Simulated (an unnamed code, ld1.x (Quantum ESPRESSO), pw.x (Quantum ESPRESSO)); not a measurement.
From atom to crystal: ultrasoft potential for hafnium (Hf)

Hf, ultrasoft, made with ld1.x (Quantum ESPRESSO) 7.5 (PBEsol, scalar-relativistic). Core [Kr] 4d10 4f14, reference 5s2 5p6 5d2 6s2 6p0. Waves: 5s (bound): rcut 2.00, rcutus 2.25 bohr; 6s (bound): rcut 2.00, rcutus 2.25 bohr; 5p (bound): rcut 1.90, rcutus 2.05 bohr; 6p (bound, empty): rcut 1.90, rcutus 2.05 bohr; 5d (bound): rcut 1.70, rcutus 2.30 bohr; 5d channel at 2.6 Ry: rcut 1.70, rcutus 2.30 bohr. Local part: all-electron potential smoothed inside 2.00 bohr (lloc = -1). Core correction: none. Augmentation charge: PSQ, radius 1.90 bohr.

Crystal test: bcc Hf in pw.x 7.5, no spin, 13³ k-points, Fermi–Dirac smearing 0.01 Ry, cutoffs 40/320 Ry. The lattice is a test structure that the element need not adopt, and mesh and smearing are coarse.

pw.x input:

```
&control
  calculation='scf', prefix='x', pseudo_dir='./', outdir='./tmp', tstress=.true., disk_io='none'
/
&system
  ibrav=0, nat=1, ntyp=1, ecutwfc=40, ecutrho=320, nbnd=14,
  occupations='smearing', smearing='fd', degauss=0.01
/
&electrons
  conv_thr=1e-09, mixing_beta=0.4, electron_maxstep=70
/
ATOMIC_SPECIES
Hf 1.0 Hf.UPF
CELL_PARAMETERS angstrom
  -1.74816133 1.74816133 1.74816133
  1.74816133 -1.74816133 1.74816133
  1.74816133 1.74816133 -1.74816133
ATOMIC_POSITIONS crystal
Hf 0.0000 0.0000 0.0000
K_POINTS automatic
13 13 13 0 0 0
```

```bash
pw.x < Hf.scf.in > Hf.scf.out
```

Question: How does the run end?

Answer: Failed (cdiaghg: S matrix not positive definite). The atomic test gives a lowest overlap eigenvalue of -78.19 in the d channel. The ghost test of this file was not conclusive. Its overlap operator is not positive definite. Atomic configuration tests: test run stopped at test 1 of 7 (negative rho). The log shows:

```
Message from routine setup:
     using ibrav=0 with symmetry is DISCOURAGED, use correct ibrav instead
     lattice parameter (alat)  =       5.7219  a.u.
     unit-cell volume          =     144.2119 (a.u.)^3
     number of electrons       =        12.00
     number of Kohn-Sham states=           14
     kinetic-energy cutoff     =      40.0000  Ry
     charge density cutoff     =     320.0000  Ry
     scf convergence threshold =      1.0E-09
     Exchange-correlation= PBESOL
     number of k points=    84  Fermi-Dirac smearing, width (Ry)=  0.0100
     Error in routine cdiaghg (25):
     S matrix not positive definite
```
